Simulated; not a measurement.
An ordered 8-atom cell of AlGaN2 on the zincblende lattice (Cm), relaxed with r2SCAN. Space group Cm (No. 8), monoclinic; conventional cell a = 10.399 Å, b = 3.137 Å, c = 5.426 Å, β = 100.1°, 10.89 Å³ an atom. Al has 4 N at 1.89 Å; Ga has 4 N at 1.95 Å; Al has 4 N at 1.88–1.90 Å; Ga has 4 N at 1.94–1.96 Å; N has 2 Al at 1.89 Å and 2 Ga at 1.95 Å; N has 3 Al at 1.89–1.90 Å and 1 Ga at 1.96 Å; N has 1 Al at 1.88 Å and 3 Ga at 1.94–1.95 Å.

```
CELL_PARAMETERS angstrom
5.19964 -1.56843 -0.00350
5.19964 1.56843 -0.00350
-0.94899 0.00000 5.34196
ATOMIC_POSITIONS crystal
Al 0.99900 0.99900 0.99862
Ga 0.50104 0.50104 0.50225
Al 0.25099 0.25099 0.75217
Ga 0.74902 0.74902 0.24716
N 0.55819 0.55819 0.17865
N 0.06674 0.06674 0.69737
N 0.81429 0.81429 0.92992
N 0.31072 0.31072 0.44386
```

The questions ask for values computed with an electronic-structure code on this geometry. Non-magnetic throughout. Whether this structure exists isn't addressed.

(1) Is there a gap with r2SCAN, and of what kind?

(2) How does the gap change from r2SCAN to PBE (8×8×6)?

(3) How does the gap change from r2SCAN to PBE+SOC (8×8×6)?

(4) How does the gap change from r2SCAN to HSE06 (6×6×4)?

(5) Estimate the gap with PBE0 on 6×6×4.

(6) What do these levels agree on?

Results:

(1) r2SCAN gives a direct gap of 3.36 eV at Γ.

(2) With PBE the gap is 2.84 eV and direct, at Γ. The gap differs by -0.52 eV from r2SCAN's.

(3) PBE+SOC gives a direct gap of 2.84 eV at Γ. Spin-orbit coupling itself accounts for -0.001 eV. The gap differs by -0.52 eV from r2SCAN's.

(4) The HSE06 gap is direct at Γ: 4.15 eV. The gap differs by +0.79 eV from r2SCAN's.

(5) PBE0 gives a direct gap of 4.86 eV at Γ. The gap differs by +1.50 eV from r2SCAN's.

(6) r2SCAN covers 39 % of the step from PBE to HSE06, while HSE06 needs about 8 times r2SCAN's rough cost (on a coarser mesh). Spin-orbit coupling moves the least or the direct gap by up to 0.01 eV, so it can be left out where a tenth of an eV counts. All these functionals give a gap of the same kind, direct.

Only the levels marked +SOC include spin-orbit coupling.

Run times: 7 timed runs behind this (inputs of 8 atoms) took 13 s to 3.5 min of wall time each (median 73 s), on 4 threads of Arm Neoverse V1. For example: PBE band structure, 13 s; r2SCAN single point, 23 s; r2SCAN relaxation, 67 s; PBE relaxation, 73 s; PBE0 single point, 3.5 min; HSE06 single point, 3.5 min. Launch command: `dft run input.yaml --threads 4 --pin off --max-ram 6451MiB --backend cpu --events-out ev --progress --plain --runs-dir out`. Each time covers all that its run computed. The hosts were shared with other jobs. The program was a development build.
